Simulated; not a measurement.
Level of theory: DFT PBE, scalar-relativistic, plane waves, PAW. All cells share a 420 eV cutoff and Γ-centred k meshes spaced about 0.3 Å⁻¹ or finer (0.25 for metals, 2π included). No spin polarisation.

These are static total energies at zero pressure.

Two forms of BeSe2 were relaxed alike.

A.

```xyz
12
Lattice="5.9397 0.0000 0.0000 0.0000 5.9397 0.0000 0.0000 0.0000 5.9397" Properties=species:S:1:pos:R:3 pbc="T T T"
Be    2.9698    0.0000    2.9698
Be    0.0000    0.0000    0.0000
Be    2.9698    2.9698    0.0000
Be    0.0000    2.9698    2.9698
Se    3.6611    5.2484    0.6913
Se    2.2785    0.6913    5.2484
Se    3.6611    3.6611    3.6611
Se    2.2785    2.2785    2.2785
Se    5.2484    0.6913    3.6611
Se    0.6913    5.2484    2.2785
Se    0.6913    3.6611    5.2484
Se    5.2484    2.2785    0.6913
```

B.

```xyz
6
Lattice="3.6940 0.0000 0.0000 0.0000 3.6940 0.0000 0.0000 0.0000 11.4721" Properties=species:S:1:pos:R:3 pbc="T T T"
Be    1.8470    1.8470    0.0000
Be    0.0000    0.0000    0.0000
Se    1.8470    0.0000   10.1394
Se    0.0000    1.8470    1.3327
Se    1.8470    1.8470    5.7361
Se    0.0000    0.0000    5.7361
```

**Question.** Which form is favoured at zero pressure, and by what margin per atom?

**Answer.** B is lower, by 128 meV/atom. A has the pyrite type, space group Pa-3 (No. 205), 17.5 Å³/atom and a gap of 0.75 eV on its mesh; B has space group P4/nmm (No. 129), 26.1 Å³/atom and no gap. Counting Se atoms around Be (those within 1.25 times the shortest such distance or 1.15 times the sum of covalent radii), A has Be 6 and B has Be 4. A holds Se–Se pairs (shortest 2.39 Å); B holds Se–Se nets (shortest 2.61 Å). Both come from trial cells of a structure search.

No dispersion correction is applied, so the spacing and binding between layers, chains or molecules are poorly described (P4/nmm), and this can change margins and order among such cells. Kohn–Sham gaps at this level usually fall short of measured ones. B has imaginary phonons (to 230i cm⁻¹), so it is a saddle point at this level. Other cells relaxed within their symmetry can be saddle points.

Wall time of the runs, where recorded: PBE cell relaxation (2 runs, 6 to 12 atoms), 34 s to 1.7 min each on one thread; PBE phonon run, 6.7 min on 3 threads. They ran on AMD EPYC 7R43 (Zen 3). Launch command of the longest: `dft run input.yaml --threads 3 --pin off --max-ram 7680MiB --backend cpu --events-out ev --progress --plain --runs-dir out`. Each time covers all that its run computed. The hosts were shared with other jobs. The program was a development build.
